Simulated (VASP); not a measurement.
# Fe2O3 in VASP: single point with PBE+U

Aim: the single point of Fe2O3 with PBE+U.

Everything below comes from runs of VASP 6.6.1. Logs are shortened: lines on timing, memory, paths and dates and some standing lists are left out, and cuts for length are marked.

## Step 1: Starting point

The cell holds a slab with vacuum, 20 atoms: a = 5.038 Å, b = 5.038 Å, c = 25.576 Å, α = 90.00°, β = 90.00°, γ = 120.00°.

The cell was built by a generator and needn't be a form met in nature.

## Step 2: Single point, PBE+U, collinear spin, typed start

INCAR

```
SYSTEM = Fe2O3
  ALGO = Normal
  DIPOL = 0.5 0.5 0.502
  EDIFF = 1E-6
  ENCUT = 520
  GGA = PE
  IDIPOL = 3
  ISIF = 2
  ISMEAR = 0
  ISPIN = 2
  LASPH = .True.
  LCHARG = .True.
  LDAU = .True.
  LDAUJ = 0 0
  LDAUL = 2 -1
  LDAUPRINT = 1
  LDAUTYPE = 2
  LDAUU = 4 0
  LDIPOL = .True.
  LELF = .True.
  LMAXMIX = 4
  LORBIT = 11
  LREAL = Auto
  LVACPOTAV = .True.
  LVHAR = .True.
  LWAVE = .False.
  MAGMOM = 4.2 -4.2 -4.2 4.2 4.2 -4.2 -4.2 4.2 0 0 0 0 0 0 0 0 0 0 0 0
  NBANDS = 88
  NELM = 150
  PREC = Accurate
  SIGMA = 0.02
```

KPOINTS

```
k-points
0
Gamma
  4 4 1
  0 0 0
```

POSCAR

```
Fe2O3
1.0
    5.0380000000      0.0000000000      0.0000000000
   -2.5190000000      4.3630359843      0.0000000000
    0.0000000000      0.0000000000     25.5762834667
Fe O
8 12
Direct
    0.6666666667      0.3333333333      0.3323391380
    0.3333333333      0.6666666667      0.3984270615
    0.0000000000      0.0000000000      0.4220837381
    0.6666666667      0.3333333333      0.4909116192
    0.3333333333      0.6666666667      0.5135221957
    0.0000000000      0.0000000000      0.5881436461
    0.6666666667      0.3333333333      0.6033778138
    0.3333333333      0.6666666667      0.6535627095
    0.3059000000      0.0000000000      0.3653830998
    0.6941000000      0.6941000000      0.3653830998
    0.0000000000      0.3059000000      0.3653830998
    0.6404247025      0.9734795592      0.4565018921
    0.3330548567      0.3595752975      0.4565018921
    0.0265204408      0.6669451433      0.4565018921
    0.9768557642      0.3319859807      0.5488095076
    0.6680140193      0.6448697835      0.5488095076
    0.3551302165      0.0231442358      0.5488095076
   -0.0116383868      0.6806196517      0.6402076337
    0.3193803483      0.3077419615      0.6402076337
    0.6922580385      0.0116383868      0.6402076337
```

Potentials or basis: VASP PAW PBE potentials, release 64 (Fe, O).

Launch:

```sh
cat potpaw_PBE.64/Fe/POTCAR potpaw_PBE.64/O/POTCAR > POTCAR
mpirun -np 1 vasp_std > vasp.out
```

OUTCAR:

```text
SYSTEM = Fe2O3
   EDIFF = 1E-6
   ENCUT = 520
   GGA = PE
   ISIF = 2
   ISMEAR = 0
   ISPIN = 2
   LASPH = .True.
   LORBIT = 11
   LREAL = Auto
   NELM = 150
   PREC = Accurate

 ion  position               nearest neighbor table
   1  0.667  0.333  0.332-  11 1.95   9 1.95  10 1.95
   2  0.333  0.667  0.398-   9 1.95  11 1.95  10 1.95  14 2.14  12 2.14  13 2.14   5 2.94   3 2.97
                             3 2.97   3 2.97
   3  0.000  0.000  0.422-  12 1.96  14 1.96  13 1.96   9 2.12  11 2.12  10 2.12   2 2.97   2 2.97
                             2 2.97
   4  0.667  0.333  0.491-  12 1.96  14 1.96  13 1.96  15 2.16  17 2.16  16 2.16   7 2.88   5 2.97
                             5 2.97   5 2.97
   5  0.333  0.667  0.514-  17 1.96  15 1.96  16 1.96  14 2.13  12 2.13  13 2.13   2 2.94   4 2.97
                             4 2.97   4 2.97
   6  0.000  0.000  0.588-  17 2.00  15 2.00  16 2.00  20 2.07  19 2.07  18 2.07   7 2.93   7 2.93
                             7 2.93
   7  0.667  0.333  0.603-  20 1.93  18 1.93  19 1.93  15 2.10  17 2.10  16 2.10   4 2.88   6 2.93
                             6 2.93   6 2.93
   8  0.333  0.667  0.654-  18 1.81  20 1.81  19 1.81
   9  0.306  0.000  0.365-   2 1.95   1 1.95   3 2.12
  10  0.694  0.694  0.365-   2 1.95   1 1.95   3 2.12
  11  0.000  0.306  0.365-   2 1.95   1 1.95   3 2.12
  12  0.640  0.973  0.457-   3 1.96   4 1.96   5 2.13   2 2.14
  13  0.333  0.360  0.457-   3 1.96   4 1.96   5 2.13   2 2.14
  14  0.027  0.667  0.457-   3 1.96   4 1.96   5 2.13   2 2.14
  15  0.977  0.332  0.549-   5 1.96   6 2.00   7 2.10   4 2.16
  16  0.668  0.645  0.549-   5 1.96   6 2.00   7 2.10   4 2.16
  17  0.355  0.023  0.549-   5 1.96   6 2.00   7 2.10   4 2.16
  18  0.988  0.681  0.640-   8 1.81   7 1.93   6 2.07
  19  0.319  0.308  0.640-   8 1.81   7 1.93   6 2.07
  20  0.692  0.012  0.640-   8 1.81   7 1.93   6 2.07

  LATTYP: Found a hexagonal cell.
 ALAT       =     5.0380000000
 C/A-ratio  =     5.0766739712

  Lattice vectors:

 A1 = (   5.0380000000,   0.0000000000,   0.0000000000)
 A2 = (  -2.5190000000,   4.3630359843,   0.0000000000)
 A3 = (   0.0000000000,   0.0000000000,  25.5762834667)

Analysis of symmetry for initial positions (statically):
=====================================================================
 Subroutine PRICEL returns:
 Original cell was already a primitive cell.

 Routine SETGRP: Setting up the symmetry group for a
 hexagonal supercell.

 Subroutine GETGRP returns: Found  3 space group operations
 (whereof  3 operations were pure point group operations)
 out of a pool of 24 trial point group operations.

The static configuration has the point symmetry C_3 .

Analysis of symmetry for dynamics (positions and initial velocities):
=====================================================================
 Subroutine PRICEL returns:
 Original cell was already a primitive cell.

 Routine SETGRP: Setting up the symmetry group for a
 hexagonal supercell.

 Subroutine GETGRP returns: Found  3 space group operations
 (whereof  3 operations were pure point group operations)
 out of a pool of 24 trial point group operations.

The dynamic configuration has the point symmetry C_3 .

Analysis of structural, dynamic, and magnetic symmetry:
=====================================================================
 Subroutine PRICEL returns:
 Original cell was already a primitive cell.

 Routine SETGRP: Setting up the symmetry group for a
 hexagonal supercell.

 Subroutine GETGRP returns: Found  3 space group operations
 (whereof  3 operations were pure point group operations)
 out of a pool of 24 trial point group operations.

The overall configuration has the point symmetry C_3 .

 Subroutine INISYM returns: Found  3 space group operations
 (whereof  3 operations are pure point group operations),
 and found     1 'primitive' translations

----------------------------------------------------------------------------------------

                                     Primitive cell
[... 113 lines left out ...]
   ISYM   =      2    0-nonsym 1-usesym 2-fastsym
   POTIM  = 0.5000    time-step for ionic-motion
   TEBEG  =    0.0;   TEEND  =   0.0 temperature during run
   PSTRESS=    0.0 pullay stress
   NELECT =     136.0000    total number of electrons
   NUPDOWN=      -1.0000    fix difference up-down
   EMIN   =  10.00;   EMAX   =-10.00  energy-range for DOS
   EFERMI =   0.00;   METHOD = LEGACY
   ISMEAR =     0;   SIGMA  =   0.02  broadening in eV -4-tet -1-fermi 0-gaus
   EFERMI_NEDOS =   21; number of points for ismear=-14 and -15
   IALGO  =     38    algorithm
   IMIX   =      4    mixing-type and parameters
     AMIX     =   0.40;   BMIX     =  1.00
     AMIX_MAG =   1.60;   BMIX_MAG =  1.00
  volume/ion in A,a.u.               =      28.11       189.69
  Fermi-wavevector in a.u.,A,eV,Ry     =   1.020061  1.927637 14.157207  1.040525
  Thomas-Fermi vector in A             =   2.153610
   LORBIT       =     11    0 simple, 1 ext, 2 COOP (PROOUT), +10 PAW based schemes
 LDA+U is selected, type is set to LDAUTYPE =  2
   angular momentum for each species LDAUL =     2   -1
   U (eV)           for each species LDAUU =   4.0  0.0
   J (eV)           for each species LDAUJ =   0.0  0.0
   GGA     = PE    functional components
   LHFCALC =     F    Hartree Fock is set to
   AEXX    =    0.0000 exact exchange contribution
   IVDW    =     0    specifies the selected vdW correction
   LEPSILON=     F    determine dielectric tensor
   LRPA    =     F    only Hartree local field effects (RPA)
 spin polarized calculation
 Gauss-broadening in eV      SIGMA  =   0.02
  energy-cutoff  :      520.00
  volume of cell :      562.19
 maximum number of plane-waves:     15203
 NGX is ok and might be reduce to    40
   NGX = 19   NGY = 19   NGZ = 95

 dipolmoment           0.000000      0.000000     -0.003263 electrons x Angstroem

atom =   1  type =  1  l = 2

 onsite density matrix

spin component  1
[... 248 lines left out ...]
  o =  0.0944  v =  0.0000  0.0000  0.0000  0.0000  0.0000 -0.0000  0.0000 -1.0000 -0.0000  0.0000      0.0000  0.0000  0.0000  0.0000  0.0000  0.0000  0.0000  0.0000  0.0000  0.0000
  o =  0.1644  v =  0.0000  0.0000  0.0000  0.0000  0.0000 -0.0100  0.0000  0.0000 -0.9203  0.3910      0.0000  0.0000  0.0000  0.0000  0.0000  0.0000  0.0000  0.0000  0.0000  0.0000
  o =  0.1644  v =  0.0000  0.0000  0.0000  0.0000  0.0000 -0.3910 -0.9203 -0.0000 -0.0000 -0.0100      0.0000  0.0000  0.0000  0.0000  0.0000  0.0000  0.0000  0.0000  0.0000  0.0000
  o =  0.3208  v =  0.0000  0.0000  0.0000  0.0000  0.0000  0.0236 -0.0001 -0.0000 -0.3911 -0.9200      0.0000  0.0000  0.0000  0.0000  0.0000  0.0000  0.0000  0.0000  0.0000  0.0000
  o =  0.3208  v =  0.0000  0.0000  0.0000  0.0000  0.0000 -0.9200  0.3911 -0.0000 -0.0001 -0.0236      0.0000  0.0000  0.0000  0.0000  0.0000  0.0000  0.0000  0.0000  0.0000  0.0000
  o =  0.9637  v = -0.0000  0.0000 -1.0000 -0.0000  0.0000  0.0000  0.0000  0.0000  0.0000  0.0000      0.0000  0.0000  0.0000  0.0000  0.0000  0.0000  0.0000  0.0000  0.0000  0.0000
  o =  0.9796  v = -0.0092  0.0000  0.0000 -0.9641  0.2653  0.0000  0.0000  0.0000  0.0000  0.0000      0.0000  0.0000  0.0000  0.0000  0.0000  0.0000  0.0000  0.0000  0.0000  0.0000
  o =  0.9796  v = -0.2653 -0.9641 -0.0000 -0.0000 -0.0092  0.0000  0.0000  0.0000  0.0000  0.0000      0.0000  0.0000  0.0000  0.0000  0.0000  0.0000  0.0000  0.0000  0.0000  0.0000
  o =  1.0203  v =  0.0336 -0.0001 -0.0000 -0.2655 -0.9635  0.0000  0.0000  0.0000  0.0000  0.0000      0.0000  0.0000  0.0000  0.0000  0.0000  0.0000  0.0000  0.0000  0.0000  0.0000
  o =  1.0203  v = -0.9635  0.2655 -0.0000 -0.0001 -0.0336  0.0000  0.0000  0.0000  0.0000  0.0000      0.0000  0.0000  0.0000  0.0000  0.0000  0.0000  0.0000  0.0000  0.0000  0.0000

 number of electron     136.0000001 magnetization      -0.0001922

 dipolmoment           0.000000      0.000000      0.215528 electrons x Angstroem

 Free energy of the ion-electron system (eV)
  ---------------------------------------------------
  ext. energy  EPLUGINS =         0.00000000
  ---------------------------------------------------
  free energy    TOTEN  =      -132.96885793 eV

  energy without entropy =     -132.96885793  energy(sigma->0) =     -132.96885793

 E-fermi :  -1.2959     XC(G=0):  -4.7787

 val. band max:       -1.4184558552   @ k =   0.2500   0.2500   0.0000
 cond. band min:      -0.4637236631   @ k =   0.0000   0.0000   0.0000
 fundamental gap:      0.9547321921
 Fermi energy:        -1.2959170921

 spin component 1

 k-point     1 :       0.0000    0.0000    0.0000
  band No.  band energies     occupation
      1     -19.7790      1.00000
      2     -19.4408      1.00000
      3     -18.9133      1.00000
      4     -18.5617      1.00000
      5     -18.4846      1.00000
      6     -18.4846      1.00000
[... 321 lines left out ...]
     79       1.2900      0.00000
     80       1.3255      0.00000
 Fermi energy:        -1.2959170921

 spin component 2

 k-point     1 :       0.0000    0.0000    0.0000
  band No.  band energies     occupation
      1     -19.7614      1.00000
      2     -19.4182      1.00000
      3     -18.8479      1.00000
      4     -18.5233      1.00000
      5     -18.4729      1.00000
      6     -18.4729      1.00000
[... 321 lines left out ...]
     79       0.8348      0.00000
     80       1.1438      0.00000
 [bands above 80 left out]

------------------------ aborting loop because EDIFF is reached ----------------------------------------

  FORCE on cell =-STRESS in cart. coord.  units (eV):
  Direction    XX          YY          ZZ          XY          YZ          ZX
  --------------------------------------------------------------------------------------
  -------------------------------------------------------------------------------------
  Total        0.6775500      0.6775500     -8.0475701      0.0000070      0.0000000      0.0000000
  in kB        1.9309344      1.9309344    -22.9345888      0.0000200      0.0000000      0.0000000
  external PRESSURE =      -6.3575733 kB  Pullay stress =       0.0000000 kB

 VOLUME and BASIS-vectors are now :
 -----------------------------------------------------------------------------
  energy-cutoff  :      520.00
  volume of cell :      562.19
      direct lattice vectors                 reciprocal lattice vectors
     5.038000000  0.000000000  0.000000000     0.198491465  0.114599101  0.000000000
    -2.519000000  4.363035984  0.000000000     0.000000000  0.229198201  0.000000000
     0.000000000  0.000000000 25.576283467     0.000000000  0.000000000  0.039098722

 POSITION                                       TOTAL-FORCE (eV/Angst)
 -----------------------------------------------------------------------------------
      2.51900      1.45435      8.50000         0.000000      0.000000      4.239952
     -0.00000      2.90869     10.19028         0.000000      0.000000      0.239631
      0.00000      0.00000     10.79533         0.000000      0.000000     -0.783336
      2.51900      1.45435     12.55569         0.000000      0.000000      0.115319
     -0.00000      2.90869     13.13399         0.000000      0.000000     -0.114096
      0.00000      0.00000     15.04253         0.000000      0.000000      0.079656
[... 12 lines left out ...]
      0.83384      1.34269     16.37413         0.029710      0.079470     -0.105918
      3.45828      0.05078     16.37413        -0.083678     -0.014006     -0.105918
 -----------------------------------------------------------------------------------
    total drift:                               -0.000003     -0.000005      0.012500

  FREE ENERGIE OF THE ION-ELECTRON SYSTEM (eV)
  ---------------------------------------------------
  free  energy   TOTEN  =      -132.9688579305 eV

  energy  without entropy=     -132.9688579305  energy(sigma->0) =     -132.96885793

 vacuum level on the upper side and lower side of the slab         3.552         1.778

 total charge

# of ion       s       p       d       tot
------------------------------------------
    1        0.361   0.371   5.911   6.644
    2        0.380   0.538   5.836   6.754
    3        0.370   0.525   5.815   6.710
    4        0.369   0.517   5.825   6.710
    5        0.372   0.527   5.833   6.732
    6        0.366   0.521   5.810   6.696
[... 12 lines left out ...]
   19        1.569   3.454   0.000   5.023
   20        1.569   3.454   0.000   5.023
--------------------------------------------------
tot         21.847  45.444  46.911 114.202

 magnetization (x)

# of ion       s       p       d       tot
------------------------------------------
    1        0.019   0.053   3.839   3.911
    2       -0.014  -0.020  -4.111  -4.145
    3       -0.012  -0.018  -4.134  -4.163
    4        0.012   0.015   4.125   4.153
    5        0.012   0.014   4.127   4.152
    6       -0.012  -0.008  -4.145  -4.165
[... 12 lines left out ...]
   19       -0.005   0.013   0.000   0.008
   20       -0.005   0.013   0.000   0.008
--------------------------------------------------
tot          0.007   0.302  -0.519  -0.210
```

Run time: 29 min. Hardware: 1 thread of AMD EPYC 9R45 (Zen 5), shared host; peak memory 0.95 GiB.

What came out:

```
Free energy                                           : -132.9689 eV
Largest force                                         : 4.240 eV/Å
Band gap on the k mesh                                : 0.95 eV, indirect (least direct gap 1.08 eV)
Net moment                                            : 0.00 μB per cell
Site moments                                          : Fe +3.91, -4.14, -4.16, +4.15, -4.17, +3.99; O +0.05, -0.00, +0.01 μB
Valence electrons inside the program's atomic spheres : Fe 6.64, 6.75, 6.71, 6.73, 6.70, 6.85, 7.03; O 4.96, 5.02
Ionisation potential of the upper face                : 4.97 eV
```

Forces in eV/Å, atoms in the order of the input:
```
Fe   0.000  0.000  4.240
Fe   0.000  0.000  0.240
Fe   0.000  0.000 -0.783
Fe   0.000  0.000  0.115
Fe   0.000  0.000 -0.114
Fe   0.000  0.000  0.080
Fe   0.000  0.000 -0.125
Fe   0.000  0.000 -0.135
O    1.318  0.853 -1.092
O    0.080 -1.568 -1.092
O   -1.398  0.715 -1.092
O    0.007  0.014  0.007
O    0.008 -0.013  0.007
O   -0.015 -0.001  0.007
O   -0.004  0.017  0.019
O   -0.013 -0.012  0.019
O    0.016 -0.005  0.019
O    0.054 -0.065 -0.106
O    0.030  0.079 -0.106
O   -0.084 -0.014 -0.106
```

Levels at points of the mesh, in eV from the valence-band top:
Spin up:
```
           k point  band 64  band 65  band 66  band 67  band 68  band 69  band 70  band 71  band 72  band 73
(0.00, 0.00, 0.00)    -0.70    -0.39    -0.39    -0.13    -0.13     1.18     2.31     2.31     2.37     2.39
(0.50, 0.00, 0.00)    -0.90    -0.84    -0.78    -0.45    -0.38     1.57     2.06     2.07     2.19     2.28
```
Spin down:
```csv
k point,band 65,band 66,band 67,band 68,band 69,band 70,band 71,band 72
"(0.00, 0.00, 0.00)",-0.43,-0.43,-0.32,-0.32,0.95,1.29,1.29,1.54
"(0.50, 0.00, 0.00)",-0.63,-0.38,-0.21,-0.16,1.24,1.30,1.43,1.62
```

Eigenvalues of the final occupation matrices:
| site | spin | trace | eigenvalues |
| --- | --- | --- | --- |
| site 1 d | 1 | 4.89 | 0.96 0.97 0.97 0.99 0.99 |
| site 1 d | 2 | 1.05 | 0.09 0.14 0.14 0.33 0.33 |
| site 2 d | 1 | 0.87 | 0.09 0.09 0.09 0.30 0.30 |
| site 2 d | 2 | 4.99 | 0.97 0.97 0.98 1.03 1.03 |
| site 3 d | 1 | 0.85 | 0.09 0.09 0.09 0.29 0.29 |
| site 3 d | 2 | 4.99 | 0.98 0.98 0.98 1.03 1.03 |
| site 4 d | 1 | 4.99 | 0.98 0.98 0.98 1.03 1.03 |
| site 4 d | 2 | 0.86 | 0.09 0.09 0.09 0.29 0.29 |
| site 5 d | 1 | 4.99 | 0.98 0.98 0.98 1.03 1.03 |
| site 5 d | 2 | 0.86 | 0.09 0.09 0.09 0.29 0.29 |
| site 6 d | 1 | 0.84 | 0.08 0.09 0.09 0.29 0.29 |
| site 6 d | 2 | 4.99 | 0.97 0.97 0.98 1.03 1.03 |

The state reached can hang on the start; a lower one may exist.
